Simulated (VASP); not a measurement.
TlBr: single point with PBE

Crystal: TlBr.

```
Tl Br
1.0
     4.04636   -0.07718   -0.07718
    -0.07718    4.04636   -0.07718
    -0.07718   -0.07718    4.04636
Tl Br
1 1
Cartesian
  0.0000 0.0000 0.0000
  1.9460 1.9460 1.9460
```

The cell was built by a generator and needn't be a form met in nature.

The cell isn't the ideal one: epitaxial_111 strain +3.2%.

| Property | Result |
| --- | --- |
| Program | VASP 6.6.1 |
| Task | single point |
| Functional | PBE |
| Potentials or basis | VASP PAW PBE potentials, release 64 (Tl_d, Br) |
| Cutoff | 520 eV |
| k mesh | 6 × 6 × 6 |
| Occupations | fermi-dirac, width 0.02 eV |
| Spin | no spin polarisation |
| Dipole correction | no |
| Further INCAR settings | ALGO = Normal; EDIFF = 1e-06; NBANDS = 17 |

```json
{"Pressure": "0.2 GPa", "Band gap on the k mesh": "1.95 eV, direct"}
```

Stress tensor (GPa, compression positive):
```
0.21 0.31 0.31
0.31 0.21 0.31
0.31 0.31 0.21
```

Levels at points of the mesh, in eV from the valence-band top:
```
           k point  band 8  band 9  band 10  band 11  band 12  band 13
(0.00, 0.00, 0.00)   -1.31   -1.06    -1.06     6.87     6.87     7.12
(0.50, 0.00, 0.00)   -0.75   -0.66     0.00     1.95     5.63     5.82
(0.50, 0.50, 0.00)   -2.66   -2.64    -0.62     4.65     4.92     7.25
(0.50, 0.50, 0.50)   -1.75   -1.75    -1.57     2.21     2.21     2.50
```

Wall time 21 s on 1 thread of Intel(R) Xeon(R) Platinum 8559C (Emerald Rapids) (shared host), peak memory 0.18 GiB.

Caveat: spin-orbit coupling is left out, which as a rule narrows the gap of such compounds by several tenths of an eV. A k mesh can miss the band edges.
